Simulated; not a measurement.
## Calculated 119Sn Mössbauer parameters for Cu₆Sn₅ at a changed volume

Cell: a COD entry, relaxed with PBE at fixed cell and then changed (volume scaled by 1.03).

Space group C2/c (No. 15); a = 11.1453, b = 7.3602, c = 9.9384 Å, β = 98.81°.

| site | Wyckoff | site symmetry | x | y | z |
| --- | --- | --- | --- | --- | --- |
| Cu1 | 8f | 1 | 0.6017 | 0.9719 | 0.2037 |
| Cu5 | 8f | 1 | 0.8067 | 0.0043 | 0.6098 |
| Cu9 | 4a | -1 | 0.0000 | 0.0000 | 0.0000 |
| Cu11 | 4e | 2 | 0.5000 | 0.6607 | 0.2500 |
| Sn13 | 8f | 1 | 0.3917 | 0.1623 | 0.5282 |
| Sn17 | 8f | 1 | 0.7859 | 0.1549 | 0.3575 |
| Sn21 | 4e | 2 | 0.5000 | 0.2989 | 0.2500 |

One atom of each set is listed; the run and its k-mesh use a cell of 22 atoms with edges of 6.68, 6.68, 9.94 Å.

Computed with an electronic-structure code: DFT, PBE, plane waves and PAW, scalar-relativistic, 420 eV cutoff, Γ-centred 6×6×4 k-points, Fermi–Dirac smearing 0.05 eV.

Isomer shifts (against SnO₂) follow from the electron density at the nucleus, δ = α(ρ − ρ₀), with α = 0.099 mm s⁻¹ a₀³ and ρ₀ = 183191.44 a₀⁻³ from a line fitted to 8 measured compounds at this level of theory (rms miss 0.12 mm/s). ΔE_Q = ½eQV_zz(1 + η²/3)^½ with Q = -0.132 b for the 23.9 keV state.

Q: Give the isomer shift and quadrupole splitting of each Sn site.

A: 

```csv
site,atoms,first shell,ρ − ρ₀ (a₀⁻³),δ (mm/s),ΔE_Q (mm/s),η
Sn13,4,7 Cu at 2.68–2.87 Å,21.7,2.15,0.95,0.23
Sn17,4,7 Cu at 2.72–2.82 Å,21.4,2.11,-0.22,0.65
Sn21,2,7 Cu at 2.66–2.89 Å,21.9,2.16,1.01,0.36
```

The shifts of Sn13, Sn17, Sn21 are in the range of covalently or intermetallically bonded tin.

The run finds no gap above 0.1 eV (a metal, or nearly one), so the gradients can move by 10 % or more with the k-mesh. Without spin–orbit coupling (the program notes it for Sn) the gradients can shift by some per cent, and by up to a factor of two, as the program warns.

The run took 2.2 min of wall time (8.6 min of CPU time) and 3.7 GiB at its peak, on 4 threads of Arm Neoverse V2 (aarch64; 8 cores open to the job, memory cap 8.0 GiB, no GPU), a shared host with a load of 0.6 a core.
